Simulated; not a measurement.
**AuCu3-type LaPd3**

Computed with an electronic-structure code (plane waves, PAW, 420 eV cutoff): PBE, scalar-relativistic, no spin polarisation, Γ-centred 8×8×8 mesh, 0.05 eV Gaussian smearing. The datasets are the program's generated set soft_2.

```yaml
crystal:
  lattice:
    - [4.22977, 0.00000, 0.00000]
    - [0.00000, 4.22977, 0.00000]
    - [0.00000, 0.00000, 4.22977]
  atoms:
    - { symbol: La, position: [0.00000, 0.00000, 0.00000] }
    - { symbol: Pd, position: [0.00000, 0.50000, 0.50000] }
    - { symbol: Pd, position: [0.50000, 0.50000, 0.00000] }
    - { symbol: Pd, position: [0.50000, 0.00000, 0.50000] }
```

The start was a prototype's sites filled with these elements; the Crystallography Open Database holds the compound in this structure.

The run above is the reference. The same cell was run again with other input settings; several of them aren't fit for production, so the rows show the settings' effect and aren't properties of the material.

```tsv
keys changed	outcome	ΔE (meV/atom)	P (GPa)	gap on the mesh (eV)	cell moment (μB)	largest force component (eV/Å)	SCF iterations	rough core-seconds	new warnings
none (reference)	converged	0.0	0.0	metal	–	0.000	–	–	–
scf.mixing.preconditioner: "none"; hamiltonian.xc: "pbe" → "lda"; scf.initial_density.chi_scale: 0.1	converged	–	-10.1	metal	–	0.000	16	30	–
scf.convergence.dr2_threshold: 0.0001; scf.occupations.width: 0.05 → null; scf.occupations.method: "gaussian" → "tetrahedron"; basis.xc_grid: 3	converged	0.3	0.0	metal	–	0.000	3	8	band table not solved further; force scf threshold loose; stress scf threshold loose; tetrahedron derivatives may miss energy slope
hamiltonian.dispersion: "d3bjatm"	converged	–	-4.0	metal	–	0.000	6	10	–
hamiltonian.xc: "pbe" → "pbesol"; accuracy: "high"	converged	–	-6.4	metal	–	0.000	8	12	–
scf.occupations.method: "gaussian" → "fermi_dirac"	converged	-0.1	0.0	metal	–	0.000	6	13	–
```

ΔE is the energy with the smearing extrapolated to zero. It is left out where the change alters the Hamiltonian or the spin treatment. The varied runs start from atomic densities (corrected by the program's trained start where that serves), with the default search for lower states unless a row changes it.

Problem. What happens with these changes: hamiltonian.xc: "pbe" → "lda"?

Solution. outcome converged, P (GPa) -10.1, gap on the mesh (eV) metal, largest force component (eV/Å) 0.000, SCF iterations 6, rough core-seconds 13.

Problem. What happens with these changes: scf.occupations.width: 0.05 → null; scf.occupations.method: "gaussian" → "tetrahedron"; kpoints.mp_grid.grid: [8, 8, 8] → [4, 4, 4]?

Solution. outcome converged, ΔE (meV/atom) 4.0, P (GPa) 0.1, gap on the mesh (eV) metal, largest force component (eV/Å) 0.000, SCF iterations 6, rough core-seconds 4, new warnings band table not solved further; tetrahedron derivatives may miss energy slope.

The pair part of a dispersion correction pulls inward (a three-body part mostly pushes out), and in metals and ionic crystals with large ions it often overbinds.

2 further runs (cut off, refused for memory, with changed atoms or starts, or in doubt) are left out.

Of the reference: Spin–orbit coupling, which matters for such heavy elements, is left out.

Hardware for the timed runs behind this: 2 threads of Arm Neoverse N1. The hosts were shared, and the program was a development build.
